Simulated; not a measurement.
What DFT gives for MgH4Rh6

```
CELL_PARAMETERS angstrom
3.21090 5.54108 -0.16912
-3.26165 5.57038 -0.15334
-0.00784 -0.09248 3.21765
ATOMIC_POSITIONS crystal
Mg 0.01297 0.98895 0.99811
Rh 0.51363 0.94178 0.98860
Rh 0.96766 0.56956 0.98283
Rh 0.49778 0.56851 0.00088
Rh 0.21331 0.58823 0.49769
Rh 0.58446 0.23785 0.46947
H 0.20175 0.17964 0.42562
H 0.33186 0.29992 0.95047
H 0.80781 0.38839 0.52784
H 0.37763 0.80170 0.43471
Rh 0.79933 0.82507 0.45998
```

Single point with PBE, no spin polarisation. Cutoff 420 eV, PAW datasets, 3×3×6 (shifted by 0.5, 0.5, 0.5 steps) k mesh, fermi-dirac filling (width 0.1 eV).

Problem. Is the cell too large or too small?

Solution. The pressure is 49.5 GPa (compression positive), so with the atoms held at these fractions the cell would first expand; the forces are large, so a full relaxation may end otherwise. The principal stresses 30.7, 56.2, 61.6 GPa differ, so its shape would change too.

Problem. What do density and ELF say about some of the short contacts?

Solution. Rh–H at 1.89 Å: least valence density 0.50 e/Å³ and ELF 0.37 there. Rh–Rh at 2.10 Å: least valence density 1.17 e/Å³ and ELF 0.28 there. H–H at 2.12 Å: least valence density 0.14 e/Å³ and ELF 0.25 there. Both are smooth PAW fields, read partly inside the augmentation spheres.

Problem. Where is the largest force?

Solution. The largest is on Rh3: 11.82 eV/Å, components (6.70, -8.95, -3.85). It makes 140° with the line to a nearest neighbour, Rh11 at 2.10 Å, pointing away from it.

Problem. What is the formation energy?

Solution. 0.97 eV an atom against the elements' usual phases (free molecules for gases, crystals otherwise, with no correction for O₂ or N₂), so at this geometry it isn't bound against them. Relaxing would lower it.

Problem. Is there a gap?

Solution. It is a metal, with about 7.4 states/eV a cell as the mean within 0.25 eV of the Fermi level, mostly Rh d (86 %).

Origin: a cell with a point defect, so it need not be a known compound. Caveats: the k mesh is coarse if the cell is a metal; atoms or cell far from equilibrium.

It took 20 s on 1 thread of Intel(R) Xeon(R) Platinum 8375C CPU @ 2.90GHz (Ice Lake), on a shared host, peak memory 0.5 GiB, starting from a saved density. The time holds forces, stress, DOS, ELF.
